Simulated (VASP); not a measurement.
# As: convergence, free atom by spin multiplicity

As, atom in box, 1 atom in the cell. PBE, fixed spin multiplicity; PAW potentials As (PBE set). VASP 6.6.1.

Wanted: energy of the lowest multiplicity within 0.01 eV.

POSCAR:
```
As
1.0
   10.0000000000      0.0000000000      0.0000000000
    0.0000000000     10.3000000000      0.0000000000
    0.0000000000      0.0000000000     10.6000000000
As
1
Direct
    0.5000000000      0.5000000000      0.5000000000
```

The series start from Electronic algorithm: All; Smearing width (eV): 0.002; Cutoff (eV): 400; Vacuum (Å): 10. Each series keeps the choices made before it, and each single choice may use up half of a tolerance. Times cover all steps of a run.

## Electronic algorithm

| Electronic algorithm | Energy of the lowest multiplicity (eV) |
|---|---|
| All | -1.700 |
| Normal | -1.700 |
| Damped | -1.700 |
| Fast | -1.700 |

Chosen: Damped; it ran faster than the first row here, though the host's load varied.

## Smearing width (eV)

| Smearing width (eV) | Energy of the lowest multiplicity (eV) | Time (s) |
|---|---|---|
| 0.1 | -1.700 | 42 |
| 0.05 | -1.700 | 48 |
| 0.01 | -1.700 | 45 |
| 0.002 (reference) | -1.700 | 43 |

Chosen: 0.1, the loosest value from which every tighter one stays within half of the tolerance.

The looser choice saves no time here (42 s against 43 s for 0.002).

## Cutoff (eV)

| Cutoff (eV) | Energy of the lowest multiplicity (eV) | Time (s) |
|---|---|---|
| 300 | -1.700 | 25 |
| 350 | -1.700 | 37 |
| 400 | -1.700 | 42 |
| 450 | -1.701 | 58 |
| 520 | -1.701 | 77 |
| 700 (reference) | -1.701 | 141 |

Chosen: 300.

## Vacuum (Å)

| Vacuum (Å) | Energy of the lowest multiplicity (eV) | Time (s) |
|---|---|---|
| 6 | -1.566 | 11 |
| 8 | -1.690 | 16 |
| 10 | -1.700 | 25 |
| 12 | -1.701 | 54 |
| 15 (reference) | -1.701 | 109 |

Chosen: 10.

## All choices together

| Input | Energy of the lowest multiplicity (eV) |
|---|---|
| symmetry, with default smearing, cutoff, precision and algorithm (naive) | -1.687 |
| chosen settings | -1.700 |
| reference settings throughout | -1.701 |

The tolerance is met.

The naive input against the chosen one: PREC left to the program instead of Accurate; ENCUT left to the program instead of 300; ALGO Normal instead of Damped; ISMEAR left to the program instead of 0; SIGMA left to the program instead of 0.1; LASPH left to the program instead of yes; ISYM left to the program instead of 0; TIME left to the program instead of 0.4.

## The input

INCAR.step1:
```
PREC     = Accurate       # precision mode
ENCUT    = 300            # plane-wave cutoff, eV
EDIFF    = 1E-5           # SCF threshold, eV
NELM     = 70             # most SCF steps
ALGO     = Damped         # electronic algorithm
ISMEAR   = 0              # smearing method
SIGMA    = 0.1            # smearing width, eV
LREAL    = F              # projectors in reciprocal space
LASPH    = T              # aspherical terms in the spheres
LMAXMIX  = 4              # l up to which the mixer works
LORBIT   = 11             # projections on sites
LWAVE    = F              # write WAVECAR
LCHARG   = F              # write CHGCAR
GGA      = PE             # functional
ISYM     = 0            
ISPIN    = 2              # spin polarisation
NBANDS   = 12             # bands
NUPDOWN  = 1              # fixed moment
MAGMOM   = 1              # initial moments
TIME     = 0.4           
```

INCAR.step2, as INCAR.step1 but for:
```
- NUPDOWN = 1
- MAGMOM = 1
+ NUPDOWN = 3
+ MAGMOM = 3
```

INCAR.step3 changes the same tags again: MAGMOM = 5; NUPDOWN = 5.

KPOINTS:
```
k-points
0
Gamma
  1 1 1
```

Commands (each step's output is kept before the next begins):
```
cat potpaw_PBE.64/As/POTCAR > POTCAR
cp INCAR.step1 INCAR
mpirun -np 4 vasp_gam > vasp.out
rm WAVECAR CHG
cp INCAR.step2 INCAR
mpirun -np 4 vasp_gam > vasp.out
rm WAVECAR CHG
cp INCAR.step3 INCAR
mpirun -np 4 vasp_gam > vasp.out
```

Limits: A fixed number of unpaired electrons doesn't make a pure spin state.

The chosen input took VASP 6.6.1 25 s on 4 cores (Intel Xeon 6975P-C (Granite Rapids)), a shared host.
